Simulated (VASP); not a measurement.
Here is a VASP 6.6.1 calculation.

Contents of INCAR:

```
  PREC = Accurate
  ENCUT = 520
  EDIFF = 1E-6
  ISMEAR = 0
  SIGMA = 0.1
  LREAL = False
  LASPH = True
  NELM = 100
  ALGO = Normal
  ISIF = 2
  LWAVE = False
  LCHARG = True
  ISPIN = 2
  MAGMOM = 3 3 3 3 3 3 3
  LORBIT = 11
  LMAXMIX = 4
  GGA = PS
  LELF = True
  LVHAR = True
  LVACPOTAV = True
```

Contents of KPOINTS:

```
regular mesh
0
Gamma
  12 12 1
```

File POSCAR:

```
Fe
1.0
    2.8670000000      0.0000000000      0.0000000000
    0.0000000000      2.8670000000      0.0000000000
    0.0000000000      0.0000000000     22.6010000000
Fe
7
Direct
    0.0000000000      0.0000000000      0.3097208088
    0.5000000000      0.5000000000      0.3731472059
    0.0000000000      0.0000000000      0.4365736029
    0.5000000000      0.5000000000      0.5000000000
    0.0000000000      0.0000000000      0.5634263971
    0.5000000000      0.5000000000      0.6268527941
    0.0000000000      0.0000000000      0.6902791912
```

Potentials or basis: VASP PAW PBE potentials, release 64 (Fe).

The run is started by

```sh
$ cat potpaw_PBE.64/Fe/POTCAR > POTCAR
$ mpirun -np 1 vasp_std > vasp.out
```

Q: Estimate the site moments.

A: Fe +2.98, +2.36, +2.41, +2.31 μB.

Q: What does it give for the band gap on the k mesh?

A: None (metal or under the smearing width).

Q: Predict the net moment.

A: 18.10 μB per cell.

Q: Estimate the largest force.

A: 0.841 eV/Å.

Forces on the atoms (eV/Å):
```
Fe   0.000  0.000  0.841
Fe   0.000  0.000 -0.315
Fe   0.000  0.000  0.122
Fe   0.000  0.000  0.000
Fe   0.000  0.000 -0.122
Fe   0.000  0.000  0.315
Fe   0.000  0.000 -0.841
```

Caveat: the PAW data sets were made with another functional, which shifts forces and pressure a little.

The VASP run behind this needed 19 min on one MPI rank of Intel Xeon Platinum 8259CL (Skylake/Cascade Lake). The host was shared with other jobs.
